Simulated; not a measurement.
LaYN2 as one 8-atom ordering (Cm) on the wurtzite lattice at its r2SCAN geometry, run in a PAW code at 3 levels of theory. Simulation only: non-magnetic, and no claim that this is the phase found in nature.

The PBE+SOC input:
```yaml
crystal:
  lattice:
    - [6.3343504892, -2.0563197859, -0.7566866754]
    - [6.3343504892, 2.0563197859, -0.7566866754]
    - [-3.407382353, 0.0, 6.3368969438]
  atoms:
    - { symbol: "Y", position: [1.0180319504, 1.0180319504, 0.3569789421] }
    - { symbol: "Y", position: [0.2805769985, 0.2805769985, 0.9424544364] }
    - { symbol: "N", position: [0.7932441604, 0.7932441604, 0.1170094449] }
    - { symbol: "N", position: [0.0491952301, 0.0491952301, 0.7043655839] }
    - { symbol: La, position: [0.5287998634, 0.5287998634, 0.856345351] }
    - { symbol: La, position: [0.766207168, 0.766207168, 0.4369538193] }
    - { symbol: "N", position: [0.2857808787, 0.2857808787, 0.6277870831] }
    - { symbol: "N", position: [0.5281637506, 0.5281637506, 0.2081053393] }
kpoints:
  mp_grid: { grid: [6, 6, 4] }
  band_path:
    path:
      - [0.0, 0.0, 0.0]
      - [0.2887862103, -0.2887862103, 0.0]
      - [-0.2887862103, -0.7112137897, 0.0]
      - [-0.5, -0.5, 0.0]
      - [0.0, 0.0, -0.5]
      - [0.2492577289, -0.2492577289, -0.5]
      - [0.7507422711, 0.2492577289, -0.5]
      - [0.5, 0.5, -0.5]
      - [0.5, 0.0, -0.5]
      - [0.0, 0.5, 0.5]
      - [0.338542, -0.338542, 0.0]
    npoints: 1
hamiltonian:
  xc: pbe
scf:
  occupations: { method: fixed }
  n_extra_bands: 12
magnetization:
  noncollinear: true
  spin_orbit: true
output:
  forces: true
  stress: true
  eigenvalues: true
```

Main results, then, where recorded, the levels near the gap in eV from the Fermi energy (columns number the bands from 0), one row a point of the path (Γ, C, C₂, Y₂, M₂, D, D₂, A, L₂, L₂, C₂–Y₂ (0.24)):
```
Crystal: 8 atoms, lattice volume = 154.478 Å³
Symmetry: 2 space group operations + 2 with time reversal
Magnetic group: BNS 8.33 (UNI 40)
```
```
Basis set: ecut = 420 eV, 3009 PW (Γ)
Bands: 76, of which v1, the nominal top of the filled ones, is band 64 counted from 1 (63 counted from 0)
k-points: 47 of 144 (time reversal used)
Free energy (F): -21756.918492 eV
Fermi energy:    9.411498 eV
--- Forces (eV/Å), atoms counted from 1 ---
  atom   1  Y     -0.02341      0.00000    -0.01584
  atom   2  Y     -0.02180      0.00000    -0.01506
  atom   3  N     -0.00793      0.00000      0.02448
  atom   4  N       0.01205      0.00000      0.03354
  atom   5  La    -0.04284      0.00000    -0.01271
  atom   6  La    -0.03353      0.00000    -0.01849
  atom   7  N       0.06453      0.00000      0.01182
  atom   8  N       0.05297      0.00000    -0.00771
--- Stress (GPa, compression-positive) ---
        0.649833       0.000000       0.114372
        0.000000       0.521266       0.000000
        0.114372       0.000000       0.573112
  P = ⅓ Tr σ = 0.5814 GPa (5.814 kbar)
```
```tsv
band_58	band_59	band_60	band_61	band_62	band_63	band_64	band_65	band_66	band_67	band_68	band_69
-0.524	-0.524	-0.316	-0.316	-0.148	-0.148	1.793	1.793	2.969	2.969	3.069	3.069
-0.569	-0.558	-0.379	-0.263	-0.210	-0.165	1.401	1.414	1.978	1.980	3.151	3.157
-0.569	-0.558	-0.379	-0.263	-0.210	-0.165	1.401	1.414	1.978	1.980	3.151	3.157
-0.492	-0.492	-0.452	-0.452	-0.283	-0.283	2.347	2.347	2.453	2.453	2.532	2.532
-1.023	-1.023	-0.941	-0.941	-0.839	-0.839	2.767	2.767	3.089	3.089	3.161	3.161
-0.564	-0.527	-0.315	-0.271	-0.030	-0.009	2.586	2.599	2.693	2.707	2.810	2.818
-0.564	-0.527	-0.315	-0.271	-0.030	-0.009	2.586	2.599	2.693	2.707	2.810	2.818
-1.031	-1.031	-0.942	-0.942	-0.640	-0.640	2.701	2.701	3.073	3.073	3.223	3.223
-0.468	-0.468	-0.304	-0.304	0.000	0.000	2.313	2.313	2.396	2.396	2.703	2.703
-0.468	-0.468	-0.304	-0.304	0.000	0.000	2.313	2.313	2.396	2.396	2.703	2.703
-0.576	-0.545	-0.363	-0.326	-0.262	-0.219	1.363	1.370	1.814	1.816	3.483	3.496
```

With PBE+SOC the valence top lies at L₂ and the conduction bottom at C₂–Y₂ (0.24 of the way from C₂), 1.36 eV higher; the smallest vertical gap, at C, is 1.57 eV.

r2SCAN. Against the first input these blocks differ (the band path and keys that only write files left aside):
```yaml
hamiltonian:
  xc: r2scan
scf:
  occupations: { method: fixed }
  n_extra_bands: 6
```
(magnetization left out)

```
Basis set: ecut = 500 eV, 3923 PW (Γ)
Bands: 38, of which v1, the nominal top of the filled ones, is band 32 counted from 1 (31 counted from 0)
k-points: 47 of 144 (time reversal used)
Free energy (F): -21801.203701 eV
Fermi energy:    9.275149 eV
--- Forces (eV/Å), atoms counted from 1 ---
  atom   1  Y       0.00146      0.00000    -0.00042
  atom   2  Y       0.00430      0.00000      0.00106
  atom   3  N     -0.00372      0.00000    -0.00174
  atom   4  N     -0.00119      0.00000    -0.00071
  atom   5  La    -0.00285      0.00000      0.00135
  atom   6  La      0.00014      0.00000    -0.00022
  atom   7  N       0.00137      0.00000      0.00374
  atom   8  N       0.00051      0.00000    -0.00304
--- Stress (GPa, compression-positive) ---
        0.002305       0.000000       0.004018
        0.000000      -0.001953       0.000000
        0.004018       0.000000       0.005872
  P = ⅓ Tr σ = 0.0021 GPa (0.021 kbar)
```
```tsv
band_29	band_30	band_31	band_32	band_33	band_34
-0.520	-0.328	-0.149	2.145	3.380	3.484
-0.587	-0.275	-0.217	1.704	2.281	3.544
-0.587	-0.275	-0.217	1.704	2.281	3.544
-0.477	-0.439	-0.330	2.681	2.839	2.874
-1.021	-0.950	-0.892	3.127	3.480	3.604
-0.540	-0.294	-0.012	2.918	3.054	3.170
-0.540	-0.294	-0.012	2.918	3.054	3.170
-1.035	-0.959	-0.656	3.063	3.479	3.658
-0.478	-0.307	0.000	2.680	2.725	3.039
-0.478	-0.307	0.000	2.680	2.725	3.039
-0.542	-0.311	-0.263	1.652	2.111	3.926
```

r2SCAN gives an indirect gap of 1.65 eV, from L₂ to C₂–Y₂ (0.24 of the way from C₂); the least direct gap is 1.91 eV at C₂–Y₂ (0.21 of the way from C₂). The mean stress is close to zero (0.00 GPa).

**Question.** Another run on the same cell gave
```
Basis set: ecut = 420 eV, 3009 PW (Γ)
Bands: 38, of which v1, the nominal top of the filled ones, is band 32 counted from 1 (31 counted from 0)
k-points: 24 of 64 (time reversal used)
hybrid outer 1: dexx = +7.389e-2 eV, tail = 1.37e-4 eV
hybrid outer 2: dexx = +6.184e-6 eV, tail = 8.32e-8 eV, Δε = 5.02e-3 eV, ΔF = 1.71e-2 eV/Å
hybrid outer 3: dexx = +1.673e-9 eV, tail = 1.26e-9 eV, Δε = 5.28e-5 eV, ΔF = 9.83e-5 eV/Å
Free energy (F): -21756.079889 eV
Fermi energy:    8.387686 eV
--- Forces (eV/Å), atoms counted from 1 ---
  atom   1  Y     -0.04656      0.00000      0.00224
  atom   2  Y       0.00799      0.00000    -0.01572
  atom   3  N     -0.04878      0.00000      0.03750
  atom   4  N     -0.04726      0.00000      0.00859
  atom   5  La      0.00634      0.00000    -0.02587
  atom   6  La    -0.03476      0.00000      0.01058
  atom   7  N       0.07431      0.00000    -0.00400
  atom   8  N       0.08870      0.00000    -0.01334
--- Stress (GPa, compression-positive) ---
       -1.233938       0.000000       0.035811
        0.000000      -0.876297       0.000000
        0.035811       0.000000      -0.824724
  P = ⅓ Tr σ = -0.9783 GPa (-9.783 kbar)
```
```tsv
band_29	band_30	band_31	band_32	band_33	band_34
-0.540	-0.425	-0.029	3.520	4.946	5.109
-0.613	-0.295	-0.187	3.052	3.657	5.184
-0.613	-0.295	-0.187	3.052	3.657	5.184
-0.465	-0.458	-0.362	4.214	4.289	4.442
-1.094	-1.017	-0.954	4.688	5.122	5.188
-0.533	-0.292	-0.011	4.415	4.553	4.700
-0.533	-0.292	-0.011	4.415	4.553	4.700
-1.067	-1.038	-0.716	4.717	5.139	5.273
-0.454	-0.295	0.000	4.133	4.248	4.507
-0.454	-0.295	0.000	4.133	4.248	4.507
-0.570	-0.387	-0.188	2.984	3.474	5.731
```
Which level of theory gave it?

**Answer.** It is PBE0, judged by the exchange loop and the size of the gap (a near hybrid could fit too), on 4×4×4; the blocks that differ from the first input, but for the band path:
```yaml
kpoints:
  mp_grid: { grid: [4, 4, 4] }
hamiltonian:
  xc: pbe0
scf:
  occupations: { method: fixed }
  n_extra_bands: 6
```
(magnetization left out)
PBE0 gives an indirect gap of 2.98 eV, from L₂ to C₂–Y₂ (0.24 of the way from C₂); the least direct gap is 3.17 eV at C₂–Y₂ (0.24 of the way from C₂). With the atoms held, the mean pressure is -1.0 GPa (compression positive). (The program warns that its thresholds are loose for a hybrid's stress.)

The hybrids run on coarser meshes, which limits their stresses and small splittings of levels.

Totals of different functionals, or with and without spin-orbit coupling, can't be compared.

Only the levels marked +SOC include spin-orbit coupling.

Run times: 6 timed runs behind this (inputs of 8 atoms) took 13 s to 3.9 min of wall time each (median 84 s), on 4 threads of Arm Neoverse V2. Of these: PBE band structure, 13 s; r2SCAN single point, 18 s; r2SCAN relaxation, 1.7 min; PBE relaxation, 2.4 min; PBE0 single point, 3.9 min. Launch command: `dft run input.yaml --threads 4 --pin off --max-ram 6451MiB --backend cpu --events-out ev --progress --plain --runs-dir out`. This isn't a like-for-like benchmark. The hosts were shared with other jobs. The program was a development build.
